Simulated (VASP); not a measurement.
# PbSe: relaxation with set parts of the cell free, by free to move

PbSe, P1 (no. 1), 8 atoms in the cell. PBEsol, constrained relaxation; PAW potentials Pb_d, Se (PBE set).

| Free to move | Volume (Å³/atom) | Pressure in a fresh run at the final cell (GPa) | Pressure printed at the end of the relaxation (GPa) | Ionic steps, all stages | Electronic steps, all stages |
|---|---|---|---|---|---|
| atoms | 29.135 | -2.09 | -2.09 | 12 | 88 |
| atoms, shape and volume | 27.961 | 0.03 | 0.03 | 28 | 170 |
| atoms and shape at fixed volume | 29.135 | -2.09 | -2.09 | 14 | 102 |
| shape alone | 29.135 | -2.01 | -2.01 | 11 | 74 |
| shape and volume | 28.025 | -0.01 | 0.00 | 13 | 100 |
| volume alone | 28.027 | -0.01 | 0.00 | 7 | 67 |
| atoms and volume | 27.975 | 0.01 | 0.01 | 20 | 142 |
| atoms and the z components of the lattice | 28.700 | -1.31 | -1.31 | 24 | 154 |
| atoms and the x and y components of the lattice | 28.233 | -0.48 | -0.48 | 21 | 143 |
| atoms and the y and z components of the lattice | 28.231 | -0.48 | -0.47 | 22 | 147 |

Limits: the start was distorted on purpose (random strain, atoms moved at random), so the space group given is the start's and not the crystal's.

## Input of the first row

INCAR.step1:
```
PREC = Accurate
ENCUT = 350
EDIFF = 1E-6
ISMEAR = 0
SIGMA = 0.05
LREAL = False
LASPH = True
NELM = 100
ALGO = Normal
LWAVE = False
LCHARG = False
GGA = PS
IBRION = 2
NSW = 80
ISIF = 2
EDIFFG = -0.01
POTIM = 0.5
ISYM = 0
KPAR = 4
```

INCAR.step3, as INCAR.step1 but for:
```
- IBRION = 2
- NSW = 80
- EDIFFG = -0.01
- POTIM = 0.5
+ NSW = 0
```

KPOINTS:
```
k-points
0
Gamma
  3 3 3
```

POSCAR.step1:
```
PbSe
1.0
    6.1424540000     -0.0147380000     -0.0063210000
   -0.0147380000      6.1767200000      0.0314480000
   -0.0063210000      0.0314480000      6.1436170000
Pb Se
4 4
Direct
    0.0048670000      0.0031340000      0.0006740000
   -0.0075740000      0.5037660000      0.5015490000
    0.4982080000      0.0013190000      0.5009320000
    0.5044790000      0.4971490000      0.0023060000
    0.4967030000     -0.0042950000     -0.0054570000
    0.5067780000      0.4972340000      0.4959740000
   -0.0036400000     -0.0050060000      0.4982430000
    0.0001800000      0.5066990000      0.0057770000
```

POSCAR.step3:
```
PbSe
1.0
    6.1424540000     -0.0147380000     -0.0063210000
   -0.0147380000      6.1767200000      0.0314480000
   -0.0063210000      0.0314480000      6.1436170000
Pb Se
4 4
Direct
    0.0002763095      0.0006267348      0.0000478749
    0.9994336298      0.5007071361      0.5004417773
    0.4995350660      0.9992503682      0.4993511715
    0.5007188877      0.4997898526      0.0001033181
    0.5006567490      0.9995511878      0.9999255455
    0.4996233426      0.4998291687      0.5000588339
    0.9994745533      0.0003648328      0.4999539027
    0.0002824621      0.4998807189      0.0001155761
```

Commands (each step's output is kept before the next begins):
```
cat potpaw_PBE.64/Pb_d/POTCAR potpaw_PBE.64/Se/POTCAR > POTCAR
cp INCAR.step1 INCAR
cp POSCAR.step1 POSCAR
mpirun -np 4 vasp_std > vasp.out
cp CONTCAR POSCAR
mpirun -np 4 vasp_std > vasp.out
# POSCAR: the CONTCAR of the step before
cp INCAR.step3 INCAR
cp POSCAR.step3 POSCAR
mpirun -np 4 vasp_std > vasp.out
```

Changes of the last row against the first:
```
(steps 1 and 2)
- ISIF = 2
+ ISIF = 3
+ LATTICE_CONSTRAINTS = .FALSE. .TRUE. .TRUE.
```

VASP 6.6.1 took 149 s on 4 cores (Intel Xeon 6975P-C (Granite Rapids)), a shared host.
